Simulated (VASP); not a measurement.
# Cu₁₁Au₄: nudged elastic band

Cu₁₁Au₄, defect, 15 atoms in the cell. PBE, nudged elastic band; PAW potentials Au, Cu (PBE set).

Path: a Cu atom hops into a neighbouring Cu vacancy; Moving images: 3.

## Input

INCAR.step1:
```
SYSTEM = Cu11Au4
PREC = Normal
ENCUT = 300
EDIFF = 1E-6
ISMEAR = 1
SIGMA = 0.1
LREAL = .FALSE.
LASPH = .TRUE.
NELM = 100
ALGO = Normal
LWAVE = .FALSE.
LCHARG = .FALSE.
IBRION = 2
NSW = 100
ISIF = 2
EDIFFG = -0.02
POTIM = 0.5
KPAR = 6
```

INCAR.step3, as INCAR.step1 but for:
```
- IBRION = 2
- ISIF = 2
- EDIFFG = -0.02
- POTIM = 0.5
- KPAR = 6
+ IBRION = 1
+ POTIM = 0.3
+ EDIFFG = -0.05
+ SPRING = -5
+ IMAGES = 3
+ KPAR = 2
```

KPOINTS:
```
k-points
0
Gamma
  4 4 4
```

00/POSCAR:
```
Cu11Au4
1.0
   -3.7400000000      3.7400000000      3.7400000000
    3.7400000000     -3.7400000000      3.7400000000
    3.7400000000      3.7400000000     -3.7400000000
Au Cu
4 11
Direct
    0.0092444194      0.0092444194      0.0184888388
    0.4907555806      0.4907555806      0.9815111612
    0.4907555806      0.0092444194      0.5000000000
    0.0092444194      0.4907555806      0.5000000000
    0.7500000000      0.7500000000      0.5000000000
    0.7500000000      0.2500000000      0.0000000000
    0.2500000000      0.7500000000      0.0000000000
    0.2557165864      0.5047624963      0.2509540901
    0.7461915937      0.9952375037      0.2509540901
    0.7538084063      0.5047624963      0.7490459099
    0.2442834136      0.9952375037      0.7490459099
    0.5047624963      0.2557165864      0.2509540901
    0.9952375037      0.7461915937      0.2509540901
    0.9952375037      0.2442834136      0.7490459099
    0.5047624963      0.7538084063      0.7490459099
```

01/POSCAR:
```
Cu11Au4
1.0
   -3.7400000000      3.7400000000      3.7400000000
    3.7400000000     -3.7400000000      3.7400000000
    3.7400000000      3.7400000000     -3.7400000000
Au Cu
4 11
Direct
    0.0042817717      0.0078656741      0.0048168274
    0.4897908318      0.4977958253      0.9861160280
    0.4897623611      0.0036727874      0.4920282927
    0.0044444555      0.4995111480      0.4963766650
    0.7538906803      0.7563420836      0.4975497658
    0.7469504557      0.2543770306     -0.0074261436
    0.2484477223      0.7535857816     -0.0050138817
    0.2559420481      0.4453295845      0.3092077249
    0.7473761061      1.0011602192      0.2462139506
    0.7532379453      0.5079160471      0.7453197301
    0.2459646124      1.0020626227      0.7453615067
    0.5086267787      0.2558901726      0.2462757161
    0.9964166587      0.7504391334      0.2446414082
    0.9963888928      0.2518076207      0.7459770946
    0.5084786796      0.7622442733      0.7525553192
```

02/POSCAR:
```
Cu11Au4
1.0
   -3.7400000000      3.7400000000      3.7400000000
    3.7400000000     -3.7400000000      3.7400000000
    3.7400000000      3.7400000000     -3.7400000000
Au Cu
4 11
Direct
    0.0009256573      0.0097434337     -0.0070275627
    0.4898617521      0.5037152489      0.9888794888
    0.4898679484      0.0010379040      0.4862693548
    0.0014449123      0.5079345862      0.4911631355
    0.7539270690      0.7596234878      0.4942970880
    0.7472068276      0.2589104605     -0.0117100084
    0.2472084824      0.7589819780     -0.0097871547
    0.2571169301      0.3854608689      0.3684287444
    0.7471080453      1.0049878560      0.2421134388
    0.7537487170      0.5107849936      0.7429575334
    0.2472526279      1.0069078318      0.7423329365
    0.5111901233      0.2579233889      0.2413957640
    0.9962097400      0.7582524345      0.2398981608
    0.9962032012      0.2564226323      0.7380038601
    0.5107279660      0.7693128686      0.7527851945
```

03/POSCAR:
```
Cu11Au4
1.0
   -3.7400000000      3.7400000000      3.7400000000
    3.7400000000     -3.7400000000      3.7400000000
    3.7400000000      3.7400000000     -3.7400000000
Au Cu
4 11
Direct
    0.0042861295      0.0214939951     -0.0087997993
    0.4897612311      0.5087435717      0.9872970623
    0.4897900612      0.0024914062      0.4810801525
    0.0044373820      0.5130537414      0.4828397219
    0.7532516810      0.7619856196      0.4912651978
    0.7473834936      0.2628896183     -0.0155073837
    0.2459608879      0.7620254487     -0.0146042773
    0.2559432356      0.3259454397      0.4286420986
    0.7469429325      1.0092415686      0.2377024767
    0.7538773694      0.5142017228      0.7396774006
    0.2484509787      1.0116538048      0.7369227717
    0.5086237014      0.2629307687      0.2392381773
    0.9963889776      0.7628721643      0.2351515947
    0.9964162328      0.2612977272      0.7335443872
    0.5084857057      0.7692209102      0.7455979263
```

04/POSCAR:
```
Cu11Au4
1.0
   -3.7400000000      3.7400000000      3.7400000000
    3.7400000000     -3.7400000000      3.7400000000
    3.7400000000      3.7400000000     -3.7400000000
Au Cu
4 11
Direct
    0.0092455432      0.0351577530     -0.0074211235
    0.4907544568      0.5166666667      0.9925788765
    0.4907544568     -0.0018244196      0.4740877902
    0.0092455432      0.5166666667      0.4740877902
    0.7538084761      0.7657118634      0.4880966127
    0.7461915239      0.2676214699     -0.0214299461
    0.2442819173      0.7657118634     -0.0214299461
    0.2557180827      0.2676214699      0.4880966127
    0.7500000000      1.0166666667      0.2333333333
    0.7500000000      0.5166666667      0.7333333333
    0.2500000000      1.0166666667      0.7333333333
    0.5047632794      0.2676214699      0.2390514160
    0.9952367206      0.7657118634      0.2276152507
    0.9952367206      0.2676214699      0.7295248572
    0.5047632794      0.7657118634      0.7371418095
```

POSCAR.step1:
```
Cu11Au4
1.0
   -3.7400000000      3.7400000000      3.7400000000
    3.7400000000     -3.7400000000      3.7400000000
    3.7400000000      3.7400000000     -3.7400000000
Au Cu
4 11
Direct
    0.0000000000      0.0000000000      0.0000000000
    0.5000000000      0.5000000000      0.0000000000
    0.5000000000      0.0000000000      0.5000000000
    0.0000000000      0.5000000000      0.5000000000
    0.7500000000      0.7500000000      0.5000000000
    0.7500000000      0.2500000000      0.0000000000
    0.2500000000      0.7500000000      0.0000000000
    0.2500000000      0.5000000000      0.2500000000
    0.7500000000      0.0000000000      0.2500000000
    0.7500000000      0.5000000000      0.7500000000
    0.2500000000      0.0000000000      0.7500000000
    0.5000000000      0.2500000000      0.2500000000
    0.0000000000      0.7500000000      0.2500000000
    0.0000000000      0.2500000000      0.7500000000
    0.5000000000      0.7500000000      0.7500000000
```

POSCAR.step2:
```
Cu11Au4
1.0
   -3.7400000000      3.7400000000      3.7400000000
    3.7400000000     -3.7400000000      3.7400000000
    3.7400000000      3.7400000000     -3.7400000000
Au Cu
4 11
Direct
    0.0000000000      0.0000000000      0.0000000000
    0.5000000000      0.5000000000      0.0000000000
    0.5000000000      0.0000000000      0.5000000000
    0.0000000000      0.5000000000      0.5000000000
    0.7500000000      0.7500000000      0.5000000000
    0.7500000000      0.2500000000      0.0000000000
    0.2500000000      0.7500000000      0.0000000000
    0.2500000000      0.2500000000      0.5000000000
    0.7500000000      0.0000000000      0.2500000000
    0.7500000000      0.5000000000      0.7500000000
    0.2500000000      0.0000000000      0.7500000000
    0.5000000000      0.2500000000      0.2500000000
    0.0000000000      0.7500000000      0.2500000000
    0.0000000000      0.2500000000      0.7500000000
    0.5000000000      0.7500000000      0.7500000000
```

Commands (each step's output is kept before the next begins):
```
cat potpaw_PBE.64/Au/POTCAR potpaw_PBE.64/Cu/POTCAR > POTCAR
cp INCAR.step1 INCAR
cp POSCAR.step1 POSCAR
mpirun -np 6 vasp_std > vasp.out
cp POSCAR.step2 POSCAR
mpirun -np 6 vasp_std > vasp.out
# 00 and 04 hold the relaxed ends, the second shifted as a whole so that the mean position stays; the images between are interpolated (pair-distance (IDPP))
cp INCAR.step3 INCAR
mpirun -np 6 vasp_std > vasp.out
```

## Result

- Barrier (eV): 0.659
- Barrier of the reverse step (eV): 0.659
- Energy of the second end over the first (eV): 0.000
- Top of the path (share of its length): 0.50
- Length of the path (Å): 3.24
- Steps of the band: 17
- Ionic steps, all stages: 35
- Electronic steps, all stages: 674

Energy along the relaxed band:

| Image | Distance along the path (Å) | Energy above the first end (eV) | Slope along the path (eV/Å) | Largest force across the path (eV/Å) |
|---|---|---|---|---|
| 0 | 0.000 | 0.000 | relaxed end |  |
| 1 | 0.810 | 0.321 | 0.636 | 0.029 |
| 2 | 1.620 | 0.659 | 0.002 | 0.049 |
| 3 | 2.430 | 0.321 | -0.636 | 0.029 |
| 4 | 3.240 | 0.000 | relaxed end |  |

The cell is AuCu3 (16 atoms) with one Cu atom missing.

The two ends have the same energy within 0.01 eV.

Limits: the cell holds 15 atoms, so the vacancy or interstitial meets its own images and the barrier isn't that of a lone defect.

VASP 6.6.1 took 1696 s on 6 cores (Intel Xeon 6975P-C (Granite Rapids)), a shared host.
